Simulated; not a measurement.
## A trial form of Li2ScS2

These are results of an electronic-structure code, DFT PBE, scalar-relativistic, plane waves, PAW, not measurements. Cutoff 420 eV, Gaussian smearing, Γ-centred meshes. Cell and atoms relax first on a coarse mesh, the cell is then made exact in the group found at 0.06 to 0.08 Å, and last on a converged mesh; the steps can't lower the symmetry of their start. No spin polarisation.

The cell of Li2ScS2 is invented: random cell by space group and Wyckoff sites (R-3m, No. 166). Its size is a rough estimate.

```yaml
crystal:
  lattice:
    - [2.06262, 1.19085, 5.96863]
    - [-2.06262, 1.19085, 5.96863]
    - [0.00000, -2.38171, 5.96863]
  atoms:
    - { symbol: Li, position: [0.32255, 0.32255, 0.32255] }
    - { symbol: Li, position: [0.67745, 0.67745, 0.67745] }
    - { symbol: Sc, position: [0.50000, 0.50000, 0.50000] }
    - { symbol: S, position: [0.20975, 0.20975, 0.20975] }
    - { symbol: S, position: [0.79025, 0.79025, 0.79025] }
```

Energies over the elements count from the elements' standard structures at the same level, with no fitted energy shifts.

Q: Which structure results?

A: The symmetry stays R-3m (No. 166). The volume per atom shrinks by 7.1 %, from 17.6 to 16.3 Å³. The shortest distance goes from 2.02 Å (Li–S) to 2.39 Å (Li–S). The ratio c/a of the conventional cell changes by a factor of 1.31. Conventional cell: a = 3.680 Å, c = 20.898 Å. Li has 3 S at 2.39 Å, 1 S at 2.59 Å, 3 Li at 2.60 Å and 1 Sc at 2.74 Å; Sc has 6 S at 2.68 Å and 2 Li at 2.74 Å; S is surrounded by 3 Li at 2.39 Å, 1 Li at 2.59 Å and 3 Sc at 2.68 Å.

```
CELL_PARAMETERS angstrom
1.84016 1.06242 6.96599
-1.84016 1.06242 6.96599
0.00000 -2.12483 6.96599
ATOMIC_POSITIONS crystal
Li 0.36911 0.36911 0.36911
Li 0.63089 0.63089 0.63089
Sc 0.50000 0.50000 0.50000
S 0.24502 0.24502 0.24502
S 0.75498 0.75498 0.75498
```

Q: Give its energy and gap.

A: The energy over the elements is −1.39 eV/atom and the gap on the 12×12×12 mesh of the 5-atom cell is 0 eV (a metal).

The last run used Gaussian smearing of 0.10 eV. An odd number of electrons in the primitive cell allows no gap without spin; a larger cell or a magnetic state could open one. The reference form of S is held partly by dispersion forces, which this level lacks. A later test with randomly moved atoms came back to the same energy, though modes that don't fit the test's cell weren't probed. Another cell of the same search, in P-3m1, lies 98 meV/atom lower, so this cell isn't the stable form at this level.

Wall-clock times with 5 atoms in the input, where recorded: PBE single point, 8.4 s; PBE cell relaxation (3 runs), 17 to 43 s each. They ran on one thread of Intel Xeon Platinum 8375C (Ice Lake). Launch command: `dft run input.yaml --threads 1 --pin off --max-ram 2560MiB --backend cpu --events-out ev --progress --plain --runs-dir out`. The times give a sense of scale, and aren't a controlled comparison. The hosts were shared, and the program was a development build.
